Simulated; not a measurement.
# CmSb: the cost of one run

Program: an electronic-structure code. Level of theory: DFT r²SCAN, scalar-relativistic, plane waves, PAW. These are calculated values, not measurements.

3 further runs of the same task are left out: 2 that didn't finish, 1 set aside as unsound or not needed.

## 1. The starting structure

It takes space group Fm-3m (No. 225, cubic). Conventional cell: a = 6.322 Å, b = 6.322 Å, c = 6.322 Å, α = 90.00°, β = 90.00°, γ = 90.00°. Cm (site symmetry m-3m) is surrounded by 6 Sb at 3.16 Å. Sb (site symmetry m-3m) is surrounded by 6 Cm at 3.16 Å.

Coordinates:

```cif
data_structure
_symmetry_space_group_name_H-M 'Fm-3m'
_symmetry_Int_Tables_number 225
_cell_length_a 6.3216
_cell_length_b 6.3216
_cell_length_c 6.3216
_cell_angle_alpha 90.000
_cell_angle_beta 90.000
_cell_angle_gamma 90.000
_cell_volume 252.63
loop_
_atom_site_label
_atom_site_type_symbol
_atom_site_symmetry_multiplicity
_atom_site_Wyckoff_symbol
_atom_site_fract_x
_atom_site_fract_y
_atom_site_fract_z
_atom_site_occupancy
Cm1 Cm 4 b 0.50000 0.00000 0.00000 1
Sb1 Sb 4 a 0.00000 0.00000 0.00000 1
```

This cell comes from an earlier session at r²SCAN: 31.579 Å³/atom at 0.07 GPa, on a 10×10×10 mesh.

The changes: atom 1 (Cm) moved 0.02 Å along z; strain e6 = +0.02, atoms carried along; all atoms moved at random (σ = 0.06 Å), cell strained at random (1 %).

## 2. Atom 1 (Cm) moved 0.02 Å along z

The input, input.yaml:

```yaml
crystal:
  lattice:
    - [0.0, 3.1608154086, 3.1608154086]
    - [3.1608154086, 0.0, 3.1608154086]
    - [3.1608154086, 3.1608154086, 0.0]
  atoms:
    - { symbol: Cm, position: [0.5031637406, 0.5031637406, 0.4968362594], spin: 7.58 }
    - { symbol: Sb, position: [0.0, 0.0, 0.0] }
basis:
  ecutwfc: 500
  ecutrho_ratio: 4
kpoints:
  mp_grid: { grid: [10, 10, 10] }
hamiltonian:
  xc: r2scan
scf:
  occupations: { method: gaussian, width: 0.05 }
output:
  forces: true
  stress: true
  eigenvalues: true
  populations: true
  write_density: true
  write_potential: true
  elf: true
  volumetric_format: npy
magnetization:
  spin_polarized: true
checkpoint:
  read: start.run
  write: ck
  compress: false
  write_wavefunctions: false
  write_every: 100000
```

start.run holds the converged state of the cell before the atoms were moved.

Command:

```
$ dft run input.yaml --threads 2 --pin off --max-ram 3072MiB --backend cpu --events-out ev --progress --plain --runs-dir out
```

What time and memory should one allow on 2 threads of Intel Xeon 6975P-C (Granite Rapids), shared host?

About 27 s, with a peak of 0.84 GiB.
